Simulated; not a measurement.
Computed with DFT PBE, scalar-relativistic, plane waves, PAW. All cells share a 420 eV cutoff and Γ-centred k meshes spaced about 0.3 Å⁻¹ or finer (0.25 for metals, 2π included). No spin polarisation.

Temperature and zero-point effects are left out.

Two relaxed structures of Sn3TeS2:

A.

```
Sn Te S
1.0
     2.15158  -18.11138    0.00000
     2.15158   18.11138    0.00000
     0.00000    0.00000    4.33379
Sn Te S
6 2 4
Direct
  0.55198 0.44802 0.75000
  0.12868 0.87131 0.25000
  0.44802 0.55198 0.25000
  0.87131 0.12868 0.75000
  0.21225 0.78775 0.75000
  0.78775 0.21225 0.25000
  0.04757 0.95243 0.25000
  0.95243 0.04757 0.75000
  0.62360 0.37640 0.75000
  0.37640 0.62360 0.25000
  0.71692 0.28308 0.25000
  0.28308 0.71692 0.75000
```

B.

```
Sn Te S
1.0
     4.03229    0.00000    0.00000
    -2.01614    3.49207    0.00000
     0.00000    0.00000   14.43504
Sn Te S
3 1 2
Direct
  0.33333 0.66667 0.06999
  0.33333 0.66667 0.41015
  0.00000 0.00000 0.58070
  0.00000 0.00000 0.94897
  0.66667 0.33333 0.66895
  0.66667 0.33333 0.32124
```

Problem. Which form is favoured at zero pressure, and by what margin per atom?

Solution. A is lower, by 17 meV/atom. A has space group Cmcm (No. 63), 28.1 Å³/atom and a gap of 0.24 eV on its mesh; B has space group P3m1 (No. 156), 33.9 Å³/atom and a gap of 0.10 eV. Counting S or Te atoms around Sn (for each partner element, those within 1.25 times its shortest distance or 1.15 times the sum of covalent radii, where it is the nearest in units of that sum or under 1.3; a plus sign parts groups by distance over the sum of covalent radii; a slash parts the counts of unlike sites), A has Sn 1+4/5 and B has Sn 3. Both come from trial cells of a structure search, whose lowest cell (Cm, 28.0 Å³/atom) lies 37 meV/atom below the lower of the two.

No dispersion correction is applied, so the spacing and binding between layers, chains or molecules are poorly described (Cmcm, P3m1), and this can change margins and order among such cells. Spin–orbit coupling, which can matter for Te, is left out. Kohn–Sham gaps at this level usually fall short of measured ones. The missing spin–orbit coupling can work the other way here. Small gaps are read on the mesh alone, and bands can cross between its points. Cells relaxed within their symmetry can be saddle points. Some types were kept out of the candidates beforehand, so the set may lack a known form.

Timing: 3 of the runs behind this (PBE cell relaxation; inputs of 6 to 12 atoms) took 2.4 to 8.7 min of wall time each, on 1 to 4 threads of Arm Neoverse V2. Launch command of the longest: `dft run input.yaml --threads 1 --pin off --max-ram 2560MiB --backend cpu --events-out ev --progress --plain --runs-dir out`. The hosts were shared with other jobs. The program was a development build.
